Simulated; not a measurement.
**Relaxing KPb**

Theory: DFT PBE, scalar-relativistic, plane waves, PAW. Cutoff 420 eV, Γ-centred k mesh, Gaussian smearing, no spin polarisation in the final step.

KPb was placed on the rock salt structure type (Fm-3m, No. 225), with K in place of Na, Pb in place of Cl, at a guessed volume.

```xyz
2
Lattice="0.0000 3.2482 3.2482 3.2482 0.0000 3.2482 3.2482 3.2482 0.0000" Properties=species:S:1:pos:R:3 pbc="T T T"
K     0.0000    0.0000    0.0000
Pb    3.2482    3.2482    3.2482
```

Cell and atoms relax at zero pressure; the relaxation can't lower the symmetry of the start. After a coarse first stage the cell is made exact in the group found at 0.06 Å.

Formation energies are uncorrected and refer to the elements' standard structures at the same level.

(1) Describe the relaxed structure.

(2) What are its volume, energy, density and gap?

Answers

(1) It keeps Fm-3m (No. 225). The result has the rock salt structure. Conventional cell: a = 7.188 Å. K has 6 Pb at 3.59 Å; Pb is coordinated by 6 K at 3.59 Å.

```xyz
2
Lattice="0.0000 3.5939 3.5939 3.5939 0.0000 3.5939 3.5939 3.5939 0.0000" Properties=species:S:1:pos:R:3 pbc="T T T"
K     0.0000    0.0000    0.0000
Pb    3.5939    3.5939    3.5939
```

(2) The volume per atom is 46.42 Å³, the density is 4.41 g/cm³ and the energy over the elements is 0.39 eV/atom. The gap on the 14×14×14 mesh is 0 eV (a metal).

The final run used a 14×14×14 mesh on its 2-atom cell and 0.10 eV smearing. For metals, differences of a few meV/atom aren't resolved. Spin–orbit coupling is left out. Symmetry constrained the relaxation, so the result can be a saddle point.

Cost: 3 runs of about 0.32 core-minutes in all, on Intel Xeon 6975P-C (Granite Rapids) (shared hosts).